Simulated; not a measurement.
# GaC₂N: settings compared

Input:

```yaml
crystal:
  lattice:
    - [2.829075, 0.0, 0.0]
    - [0.0, 2.800426, 0.0]
    - [0.0, 0.0, 4.014309]
  atoms:
    - { symbol: Ga, position: [0.5, 0.0, 0.124] }
    - { symbol: C, position: [0.0, 0.0, 0.866] }
    - { symbol: C, position: [0.0, 0.5, 0.631] }
    - { symbol: "N", position: [0.5, 0.5, 0.38] }
  symmetry: { tolerance: 0.0003 }
kpoints:
  mp_grid: { grid: [6, 6, 5], shift: [0, 0, 0] }
magnetization:
  spin_polarized: false
scf:
  occupations: { method: cold, width: 0.0257 }
hamiltonian:
  pseudopotentials: { kind: paw }
  xc: pbe
basis:
  ecutwfc: 420
output:
  forces: true
  stress: true
  eigenvalues: true
relax:
  max_steps: 40
  cell: {}
```

The command:

```bash
dft run input.yaml --threads 1 --pin off --max-ram 2560MiB --backend cpu --events-out ev --progress --plain --runs-dir out
```

Origin of the cell: a known structure type with other elements, at an estimated volume, so it need not be a known compound.

Output of this run (shortened):

```
SCF iter   1: F=—  HF=-4663.575428 eV  Δρ=8.05e-3  dr2=1.99e-2
SCF iter   2: F=—  HF=-4663.548618 eV  S|Δr|=   1.73e-2  Δρ=3.52e-3  dr2=1.38e-3
SCF iter   3: F=—  HF=-4663.569202 eV  S|Δr|=   1.72e-2  Δρ=1.42e-3  dr2=2.53e-4
SCF iter   4: F=—  HF=-4663.569208 eV  S|Δr|=    0.00e0  Δρ=4.05e-4  dr2=1.57e-5
SCF iter   5: F=—  HF=-4663.569251 eV  S|Δr|=    0.00e0  Δρ=5.18e-5  dr2=2.86e-7
SCF iter   6: F=-4663.569252 eV  HF=-4663.569252 eV  S|Δr|=    0.00e0  Δρ=1.57e-5  dr2=5.70e-8
relax step   1: F+E_penalty+E_count = -4663.569252 eV  Δ(F+E_penalty+E_count) = +0.000e0 eV  max|allowed force component| = 9.033e0 eV/Å  Δτ_max = 0.0000 Å  P = +43.994 GPa  Ω = 31.804 Å³  (6 […]
relax step   2: F+E_penalty+E_count = -4664.961645 eV  Δ(F+E_penalty+E_count) = -1.392e0 eV  max|allowed force component| = 3.182e0 eV/Å  Δτ_max = 0.1167 Å  P = +18.244 GPa  Ω = 32.998 Å³  en […]
relax step   3: F+E_penalty+E_count = -4665.519981 eV  Δ(F+E_penalty+E_count) = -5.583e-1 eV  max|allowed force component| = 7.920e-1 eV/Å  Δτ_max = 0.0625 Å  P = +3.095 GPa  Ω = 34.149 Å³  e […]
relax step   4: F+E_penalty+E_count = -4665.662837 eV  Δ(F+E_penalty+E_count) = -1.429e-1 eV  max|allowed force component| = 6.416e-1 eV/Å  Δτ_max = 0.0142 Å  P = -0.206 GPa  Ω = 34.214 Å³  e […]
relax step   5: F+E_penalty+E_count = -4665.671412 eV  Δ(F+E_penalty+E_count) = -8.575e-3 eV  max|allowed force component| = 3.332e-1 eV/Å  Δτ_max = 0.0236 Å  P = +3.018 GPa  Ω = 33.767 Å³  e […]
[… 2 lines left out …]
relax step   8: F+E_penalty+E_count = -4665.678582 eV  Δ(F+E_penalty+E_count) = -9.917e-5 eV  max|allowed force component| = 3.350e-3 eV/Å  Δτ_max = 0.0006 Å  P = +0.011 GPa  Ω = 34.117 Å³  e […]
relax step   9: F+E_penalty+E_count = -4665.702457 eV  Δ(F+E_penalty+E_count) = -2.387e-2 eV  max|allowed force component| = 6.864e-3 eV/Å  Δτ_max = 0.0000 Å  P = +0.895 GPa  Ω = 34.117 Å³  stress off target by 1.84e0 GPa […]
relax step  10: F+E_penalty+E_count = -4665.702689 eV  Δ(F+E_penalty+E_count) = -2.322e-4 eV  max|allowed force component| = 6.931e-3 eV/Å  Δτ_max = 0.0008 Å  P = +0.032 GPa  Ω = 34.229 Å³  e […]
relax step  11: F+E_penalty+E_count = -4665.702663 eV  Δ(F+E_penalty+E_count) = +2.542e-5 eV  max|allowed force component| = 9.059e-4 eV/Å  Δτ_max = 0.0002 Å  P = -0.003 GPa  Ω = 34.236 Å³  e […]
relax step  12: F+E_penalty+E_count = -4665.703223 eV  Δ(F+E_penalty+E_count) = -5.595e-4 eV  max|allowed force component| = 1.023e-3 eV/Å  Δτ_max = 0.0000 Å  P = -0.002 GPa  Ω = 34.236 Å³  stress off target by 1.52e-2 GPa […]
SCF 12 converged in 5 iterations: F = -4665.703223 eV  dr2 = 3.05e-12
basis re-selected at this cell: Δ(F+E_penalty+E_count) = -5.595e-4 eV, ΔP = +0.001 GPa vs the last step (what re-selecting the basis moved, of the pressure what is left beyond the Pulay corre […]
SCF converged after 5 iterations
Stability not checked: this state was not tested for a lower state beside it, because cold or Methfessel-Paxton smearing, or corrected tetrahedra, fill the levels in a way that the test cannot read (fill_not_monotonic; […]
Free energy (F): -4665.703223 eV
Harris-Foulkes:  -4665.703223 eV  (|F-HF|=5.46e-12)
Internal energy: -4665.703160 eV  (E = F + TS)
E sigma→0 (E₀):  -4665.703202 eV
Entropy (-TS):   -0.000063 eV (-0.016 meV/atom)
Fermi energy:    12.820839 eV
--- Per-component energies (eV) ---
  E_band       = 36.358977
  E_kinetic    = 423.144122
  E_local      = -2074.563120  (includes V_loc(G=0)·N_el)
  E_nonlocal   = 523.893804
  E_hartree    = 929.676811
  E_xc         = -224.759791
  E_vxc        = -253.067420  (∫ρ·V_xc dr)
  E_paw        = -2313.697282  (= ΣΔE_a)
  E_vpaw       = -442.402094  (= ΣTr[D̂ρ^β])
  E_aug_tail   = 0.000013  (compensation charges beyond the density's cutoff)
  E_ewald      = -1929.397718
  E_smearing   = -0.000063  (= −TS)
  Σ components = -4665.703223   (vs F -4665.703223, Δ=0.00e0)
--- Forces (eV/Å), atoms counted from 1 ---
  atom   1  Ga     0.000000    -0.000000     0.000629
  atom   2  C      0.000000    -0.000000    -0.001024
  atom   3  C      0.000000    -0.000000     0.000503
  atom   4  N      0.000000    -0.000000    -0.000109
  max |Σ_I F_I| component: 5.35e-7 eV/Å
--- Stress (GPa, compression-positive) ---
       -0.011532       0.000000      -0.000000
        0.000000      -0.010262      -0.000000
       -0.000000      -0.000000       0.015230
  P = ⅓ Tr σ = -0.0022 GPa (-0.022 kbar)
--- Relaxed structure (10 steps of the walk, 10 accepted, 2 SCFs on fresh bases) ---
  F+E_penalty+E_count = -4665.703223 eV   max|allowed force component| = 1.023e-3 eV/Å   (the final SCF, on the basis selected at the relaxed cell)
  cell:  # Å, volume = 34.2357 Å³
    - [2.850927, 0.0, 0.0]
    - [0.0, 2.723889, 0.0]
    - [0.0, 0.0, 4.408630]
  atoms:
    - { symbol: Ga, position: [0.5, 0.0, 0.120592] }
    - { symbol: C, position: [0.0, 0.0, 0.813341] }
    - { symbol: C, position: [0.0, 0.500000, 0.639536] }
    - { symbol: N, position: [0.5, 0.500000, 0.427530] }
```

The same input was run again with these changes:

1. `scf.eigensolver.kind` default → davidson; `basis.precision` default → f64
2. `scf.algorithm` default → density_mixing; `scf.convergence.dr2_threshold` default → 1.0e-08
3. `scf.lower_state_search` default → "off"; `hamiltonian.xc` pbe → r2scan; `relax.f_tol` default → 0.05; `relax.max_displacement` default → 0.05

```
 run        end  SCF iterations  volume (Å³/atom)  max force component (eV/Å)  moment (μB)  ΔE(σ→0) (meV/atom)
base  converged              66              8.56                       0.001            –                   0
   1  converged              68              8.56                       0.001            –                0.00
   2  converged              73              8.56                       0.001            –                0.00
   3  converged              92              8.40                       0.003            –                   –
```

Energies are compared only where functional, datasets, charge and starting cell are the same.

Caveats of the base run: no spin, though holes on the anions or broken bonds may carry moments; the given cell is far from equilibrium, with atoms too close or a volume far off; the k mesh is coarse if the cell is a metal; the relaxation held the start's symmetry, so the end may be a saddle point.

Run 3: the cutoff lies below the datasets' advice.

The base run ran for 42 s of wall time on 1 CPU thread(s) of a shared host, from the program's own first density.
